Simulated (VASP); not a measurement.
# FeF3 (Pm-3m) in VASP: a series of runs, part 2 of 2

VASP 6.6.1.

### Step 4. Single point, r2SCAN+U, collinear spin, ferrimagnetic start

The input, INCAR:

```
SYSTEM = FeF3
  PREC = Accurate
  ENCUT = 520
  EDIFF = 1E-6
  ISMEAR = 0
  SIGMA = 0.05
  LREAL = .FALSE.
  LASPH = .TRUE.
  NELM = 100
  ALGO = Normal
  ISIF = 2
  LWAVE = .FALSE.
  LCHARG = .FALSE.
  ISPIN = 2
  MAGMOM = 3 -1.5 0 0 0 0 0 0
  LORBIT = 11
  LMAXMIX = 4
  LDAU = .TRUE.
  LDAUTYPE = 2
  LDAUL = 2 -1
  LDAUU = 6 0
  LDAUJ = 0 0
  LDAUPRINT = 1
  METAGGA = R2SCAN
  LMIXTAU = .TRUE.
```

The input, KPOINTS:

```
Automatic mesh
0
G
  5 5 3
  0 0 0
```

The input, POSCAR:

```
FeF3
1.0
    3.9761597000      0.0000000000      0.0000000000
    0.0000000000      3.9761597000      0.0000000000
    0.0000000000      0.0000000000      7.9523194000
Fe F
2 6
Direct
    0.0000000000      0.0000000000      0.0000000000
    0.0000000000      0.0000000000      0.5000000000
    0.5000000000      0.0000000000      0.0000000000
    0.5000000000      0.0000000000      0.5000000000
    0.0000000000      0.0000000000      0.2500000000
    0.0000000000      0.0000000000      0.7500000000
    0.0000000000      0.5000000000      0.0000000000
    0.0000000000      0.5000000000      0.5000000000
```

Potentials or basis: VASP PAW PBE potentials, release 64 (Fe, F).

Launch:

```sh
$ cat potpaw_PBE.64/Fe/POTCAR potpaw_PBE.64/F/POTCAR > POTCAR
$ mpirun -np 1 vasp_std > vasp.out
```

OUTCAR:

```text
SYSTEM = FeF3
   PREC = Accurate
   ENCUT = 520
   EDIFF = 1E-6
   ISMEAR = 0
   LREAL = .FALSE.
   LASPH = .TRUE.
   NELM = 100
   ISIF = 2
   ISPIN = 2
   LORBIT = 11
   METAGGA = R2SCAN

 ion  position               nearest neighbor table
   1  0.000  0.000  0.000-   3 1.99   5 1.99   6 1.99   7 1.99   7 1.99   3 1.99
   2  0.000  0.000  0.500-   4 1.99   5 1.99   6 1.99   8 1.99   8 1.99   4 1.99
   3  0.500  0.000  0.000-   1 1.99   1 1.99
   4  0.500  0.000  0.500-   2 1.99   2 1.99
   5  0.000  0.000  0.250-   1 1.99   2 1.99
   6  0.000  0.000  0.750-   1 1.99   2 1.99
   7  0.000  0.500  0.000-   1 1.99   1 1.99
   8  0.000  0.500  0.500-   2 1.99   2 1.99

  LATTYP: Found a simple tetragonal cell.
 ALAT       =     3.9761597000
 C/A-ratio  =     2.0000000000

  Lattice vectors:

 A1 = (   3.9761597000,   0.0000000000,   0.0000000000)
 A2 = (   0.0000000000,   3.9761597000,   0.0000000000)
 A3 = (   0.0000000000,   0.0000000000,   7.9523194000)

Analysis of symmetry for initial positions (statically):
=====================================================================
 Subroutine PRICEL returns following result:

  LATTYP: Found a simple cubic cell.
 ALAT       =     3.9761597000

  Lattice vectors:

 A1 = (   3.9761597000,   0.0000000000,   0.0000000000)
 A2 = (   0.0000000000,   3.9761597000,   0.0000000000)
 A3 = (   0.0000000000,   0.0000000000,   3.9761597000)

   2 primitive cells build up your supercell.

 Routine SETGRP: Setting up the symmetry group for a
 simple tetragonal supercell.

 Subroutine GETGRP returns: Found 16 space group operations
 (whereof 16 operations were pure point group operations)
 out of a pool of 16 trial point group operations.

[... 275 lines left out ...]
 spin component 1

 k-point     1 :       0.0000    0.0000    0.0000
  band No.  band energies     occupation
      1     -25.8743      1.00000
      2     -25.6247      1.00000
      3     -25.4943      1.00000
      4     -25.2972      1.00000
      5     -25.2233      1.00000
      6     -25.0110      1.00000
[... 445 lines left out ...]
     34       1.9359      0.00000
     35       7.3947      0.00000
 Fermi energy:        -3.8571113043

 spin component 2

 k-point     1 :       0.0000    0.0000    0.0000
  band No.  band energies     occupation
      1     -25.8742      1.00000
      2     -25.6247      1.00000
      3     -25.4942      1.00000
      4     -25.2972      1.00000
      5     -25.2234      1.00000
      6     -25.0111      1.00000
[... 445 lines left out ...]
     34       1.9359      0.00000
     35       7.3948      0.00000

------------------------ aborting loop because EDIFF is reached ----------------------------------------

  FORCE on cell =-STRESS in cart. coord.  units (eV):
  Direction    XX          YY          ZZ          XY          YZ          ZX
  --------------------------------------------------------------------------------------
  -------------------------------------------------------------------------------------
  Total       -8.4640149     -8.4640149     -8.6457668      0.0000000      0.0000000     -0.0000000
  in kB     -107.8612746   -107.8612746   -110.1774317      0.0000000      0.0000000     -0.0000000
  external PRESSURE =    -108.6333270 kB  Pullay stress =       0.0000000 kB

 VOLUME and BASIS-vectors are now :
 -----------------------------------------------------------------------------
  energy-cutoff  :      520.00
  volume of cell :      125.72
      direct lattice vectors                 reciprocal lattice vectors
     3.976159700  0.000000000  0.000000000     0.251498953  0.000000000  0.000000000
     0.000000000  3.976159700  0.000000000     0.000000000  0.251498953  0.000000000
     0.000000000  0.000000000  7.952319400     0.000000000  0.000000000  0.125749476

 POSITION                                       TOTAL-FORCE (eV/Angst)
 -----------------------------------------------------------------------------------
      0.00000      0.00000      0.00000         0.000000      0.000000     -0.000000
      0.00000      0.00000      3.97616         0.000000      0.000000     -0.000000
      1.98808      0.00000      0.00000         0.000000      0.000000     -0.000000
      1.98808      0.00000      3.97616         0.000000      0.000000     -0.000000
      0.00000      0.00000      1.98808         0.000000      0.000000     -0.000112
      0.00000      0.00000      5.96424         0.000000     -0.000000      0.000112
      0.00000      1.98808      0.00000         0.000000      0.000000     -0.000000
      0.00000      1.98808      3.97616         0.000000      0.000000     -0.000000
 -----------------------------------------------------------------------------------
    total drift:                                0.000000      0.000000      0.000000

  FREE ENERGIE OF THE ION-ELECTRON SYSTEM (eV)
  ---------------------------------------------------
  free  energy   TOTEN  =       -64.5235064096 eV

  energy  without entropy=      -64.5235064096  energy(sigma->0) =      -64.52350641

 total charge

# of ion       s       p       d       tot
------------------------------------------
    1        0.302   0.453   5.539   6.294
    2        0.302   0.453   5.539   6.294
    3        1.735   4.395   0.000   6.130
    4        1.735   4.395   0.000   6.130
    5        1.736   4.393   0.000   6.128
    6        1.736   4.393   0.000   6.128
    7        1.735   4.395   0.000   6.130
    8        1.735   4.395   0.000   6.130
--------------------------------------------------
tot         11.016  27.271  11.078  49.365

 magnetization (x)

# of ion       s       p       d       tot
------------------------------------------
    1        0.023   0.023   4.624   4.670
    2       -0.023  -0.023  -4.624  -4.670
    3        0.004   0.098   0.000   0.102
    4       -0.004  -0.098   0.000  -0.102
    5       -0.000   0.000   0.000   0.000
    6       -0.000   0.000   0.000   0.000
    7        0.004   0.098   0.000   0.102
    8       -0.004  -0.098   0.000  -0.102
--------------------------------------------------
tot         -0.000   0.000   0.000   0.000
```

OSZICAR:

```text
N       E                     dE             d eps       ncg     rms          rms(c)
DAV:   1     0.747702836180E+03    0.74770E+03   -0.28921E+04  1680   0.170E+03
DAV:   2     0.476029696159E+02   -0.70010E+03   -0.66015E+03  1918   0.456E+02
DAV:   3    -0.801497750361E+02   -0.12775E+03   -0.12441E+03  2104   0.230E+02
DAV:   4    -0.855885768346E+02   -0.54388E+01   -0.54203E+01  1937   0.517E+01
[... 12 lines left out ...]
DAV:  17    -0.645234989286E+02   -0.40958E-04   -0.17679E-05  2030   0.481E-02    0.101E-02
DAV:  18    -0.645235012466E+02   -0.23180E-05   -0.13370E-05  1689   0.318E-02    0.108E-02
DAV:  19    -0.645235060464E+02   -0.47998E-05   -0.24092E-06  1359   0.155E-02    0.574E-03
DAV:  20    -0.645235072531E+02   -0.12067E-05   -0.59987E-07  1023   0.905E-03    0.322E-03
DAV:  21    -0.645235064096E+02    0.84347E-06   -0.81041E-08   912   0.315E-03
   1 F= -.64523506E+02 E0= -.64523506E+02  d E =-.133726E-18  mag=    -0.0000
```

stdout:

```text
POSCAR found type information on POSCAR FeF
 POSCAR found :  2 types and       8 ions
 scaLAPACK will be used
 -----------------------------------------------------------------------------
|                                                                             |
|                                                                             |
|     You enforced a specific xc type in the INCAR file but a different       |
|     I HOPE YOU KNOW WHAT YOU ARE DOING!                                     |
|                                                                             |
 -----------------------------------------------------------------------------

 LDA part: xc-table for (None), standard interpolation
 POSCAR, INCAR and KPOINTS ok, starting setup
 FFT: planning ... GRIDC
 FFT: planning ... GRID_SOFT
 FFT: planning ... GRID
 WAVECAR not read
 entering main loop
```

Wall time 4.5 min (1 thread of Intel Xeon 6975P-C (Granite Rapids), shared host); peak memory 0.32 GiB.

Results:

```
Free energy                                           : -64.5235 eV
Pressure                                              : -10.9 GPa
Band gap on the k mesh                                : 4.13 eV
Net moment                                            : 0.00 μB per cell
Site moments                                          : Fe +4.67, -4.67; F +0.10, -0.10, +0.00 μB
Valence electrons inside the program's atomic spheres : Fe 6.29; F 6.13
```

Levels at points of the mesh, in eV from the valence-band top:
Spin up:
| k point | band 27 | band 28 | band 29 | band 30 | band 31 | band 32 |
| --- | --- | --- | --- | --- | --- | --- |
| (0.00, 0.00, 0.00) | -0.56 | -0.50 | -0.50 | 4.13 | 4.23 | 4.50 |
Spin down:
```tsv
k point	band 26	band 27	band 28	band 29	band 30	band 31	band 32	band 33
(0.00, 0.00, 0.00)	-0.63	-0.56	-0.50	-0.50	4.13	4.23	4.50	4.50
```

Eigenvalues of the final occupation matrices:
```
    site  spin  trace               eigenvalues
site 1 d     1   5.10  0.99 0.99 0.99 1.06 1.07
site 1 d     2   0.46  0.05 0.05 0.05 0.15 0.17
site 2 d     1   0.46  0.05 0.05 0.05 0.15 0.17
site 2 d     2   5.10  0.99 0.99 0.99 1.06 1.07
```

Caveat: the PAW data sets were made with another functional, which shifts forces and pressure a little; an odd mesh through Γ misses points on the zone boundary, where band edges often lie. The state reached can hang on the start; a lower one may exist.

### Step 5. Summary

```tsv
spin	k mesh	supercell matrix	gap on the mesh (eV)	pressure (GPa)	moment (μB)
collinear, ferromagnetic start	5 × 5 × 5	-	4.07	-10.7	5.00
collinear, antiferromagnetic start	4 × 4 × 4	[0, 1, 1, 1, 0, 1, 1, 1, 0]	4.73	-11.1	0.00
collinear, ferrimagnetic start	5 × 5 × 3	[1, 0, 0, 0, 1, 0, 0, 0, 2]	4.13	-10.9	0.00
```

Alike in all rows: task single point; level r2SCAN+U; potentials or basis VASP PAW PBE potentials, release 64 (Fe, F); Fe d U = 6 eV; cell as given; cutoff (eV) 520; smearing gaussian 0.05 eV.

On the cell as given the gap runs from 4.07 eV (r2SCAN+U) to 4.73 eV (r2SCAN+U); the meshes differ, which moves gaps too.

Caveats: the PAW data sets were made with another functional, which shifts forces and pressure a little; an odd mesh through Γ misses points on the zone boundary, where band edges often lie (some runs); a cell with one magnetic atom can't hold antiferromagnetic order, which such compounds often take (some runs).

Absolute energies hang on the potentials; compare differences alone.
